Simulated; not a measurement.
Computed with DFT PBE, scalar-relativistic, plane waves, PAW, and for the lanthanide a 4f-in-core norm-conserving potential. Settings: cutoff 690 eV, Γ-centred meshes spaced at most about 0.3 Å⁻¹, and about 0.25 Å⁻¹ or finer for metals (2π included), Gaussian smearing. No spin polarisation.

Formation energies are uncorrected and refer to the elements' standard structures at the same level (F₂ as a molecule).

All energies are static (0 K, no zero-point motion). The comparison covers the computed candidates alone.

A search for Tm3F gave 8 distinct relaxed structures. Coordination counts Tm atoms around F (those within 1.25 times the shortest such distance or 1.15 times the sum of covalent radii; the shortest distance is added where it is long for a bond). Cells relaxed within their symmetry can be saddle points.

Task: What is the best candidate for Tm3F?

Result: The one with space group Amm2 (No. 38), reached from: a relaxed cell, shaken at random and relaxed again. It has a = 3.534 Å, b = 3.520 Å, c = 16.920 Å, 26.3 Å³/atom, no gap on the mesh. Tm on its first site is surrounded by 12 Tm at 3.42–3.53 Å; Tm on its second site has 2 F at 2.28 Å, 8 Tm at 3.51–3.53 Å and 2 Tm at 4.06 Å; Tm on its third site has 1 F at 2.22 Å, 8 Tm at 3.42–3.53 Å and 2 Tm at 4.06 Å; around F lie 3 Tm at 2.22–2.28 Å. Its energy over the elements is −1.15 eV/atom. Whether it is stable depends on the other phases of the system, which aren't compared here. An observed structure of this formula, if there is one, may be missing.

```
CELL_PARAMETERS angstrom
3.53404 0.00000 0.00000
0.00000 1.76018 8.46024
0.00000 -1.76018 8.46024
ATOMIC_POSITIONS crystal
Tm 0.50000 0.24721 0.24721
Tm 0.00000 0.60150 0.60150
Tm 0.00000 0.88522 0.88522
F 0.00000 0.01626 0.01626
```

Task: How much higher is the Pm-3m structure with 26.0 Å³/atom and coordination F 12 from 3.3 Å (reached from: random cell)?

Result: 0.97 eV/atom. It has no gap on its mesh.

Task: How much higher is the P4/mmm structure with 23.7 Å³/atom and coordination F 8 from 3.0 Å (reached from: Mn3Fe type (Pmmm), changed on relaxing)?

Result: 0.35 eV/atom. It has no gap on its mesh.

Some types were kept out of the candidates beforehand, so the set may lack a known form.

The lanthanide is trivalent by construction, without f bands, f moments or other valences. The reference runs of the other elements, and any phases without the lanthanide, used 420 eV, which shifts energies against them by under 10 meV/atom. The lanthanide's reference is the lowest of its hcp, dhcp and fcc cells.
